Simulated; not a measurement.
# DyAg: from a guess to a relaxed structure

Level of theory: DFT PBE, scalar-relativistic, plane waves, PAW, and for the lanthanide a 4f-in-core norm-conserving potential. Cutoff 630 eV, Gaussian smearing, Γ-centred meshes. Cell and atoms relax first on a coarse mesh, the cell is then made exact in the group found at 0.06 to 0.08 Å, and last on a converged mesh; the steps can't lower the symmetry of their start. No spin polarisation.

Recipe of this trial structure of DyAg: species swapped into a database cell of LiPt (P-6m2, No. 187), with Dy on the Li sites and Ag on the Pt sites. Lengths were set from tabulated atomic sizes, so they are only a guess.

```
Dy Ag
1.0
     3.26983    0.00000    0.00000
    -1.63491    2.83175    0.00000
     0.00000    0.00000    4.96552
Dy Ag
1 1
Direct
  0.00000 0.00000 0.50000
  0.66667 0.33333 0.00000
```

Energies over the elements count from the elements' standard structures at the same level, with no fitted energy shifts.

Question: What does it relax into?

Answer: The symmetry stays P-6m2 (No. 187). The end has the tungsten carbide type. The volume per atom grows by 14.5 %, from 23.0 to 26.3 Å³. The shortest distance goes from 3.12 Å (Dy–Ag) to 3.02 Å (Dy–Ag). The ratio c/a of the conventional cell changes by a factor of 0.70. Conventional cell: a = 3.852 Å, c = 4.097 Å. Dy is surrounded by 6 Ag at 3.02 Å, 6 Dy at 3.85 Å and 2 Dy at 4.10 Å; Ag has 6 Dy at 3.02 Å.

```xyz
2
Lattice="3.8520 0.0000 0.0000 -1.9260 3.3360 0.0000 0.0000 0.0000 4.0969" Properties=species:S:1:pos:R:3 pbc="T T T"
Dy    0.0000    0.0000    2.0485
Ag    1.9260    1.1120    0.0000
```

Question: Give its energy and gap.

Answer: The energy over the elements is −0.15 eV/atom and the gap on the 12×12×10 mesh of the 2-atom cell is 0 eV (a metal).

The last run used Gaussian smearing of 0.10 eV. Symmetry constrained the relaxation, so the result can be a saddle point. Another cell of the same search, in Pm-3m, lies 213 meV/atom lower, so this cell isn't the stable form at this level.

The lanthanide is trivalent by construction, without f bands, f moments or other valences. The reference runs of the other elements, and any phases without the lanthanide, used 420 eV, which shifts energies against them by under 10 meV/atom. The lanthanide's reference is the lowest of its hcp, dhcp and fcc cells.

Timing: 3 of the runs behind this (PBE cell relaxation; inputs of 2 atoms) took 11 to 43 s of wall time each, on one thread of AMD EPYC 9R45 (Zen 5). Launch command: `dft run input.yaml --threads 1 --pin off --max-ram 2816MiB --backend cpu --events-out ev --progress --plain --runs-dir out`. The hosts were shared with other jobs. The program was a development build.
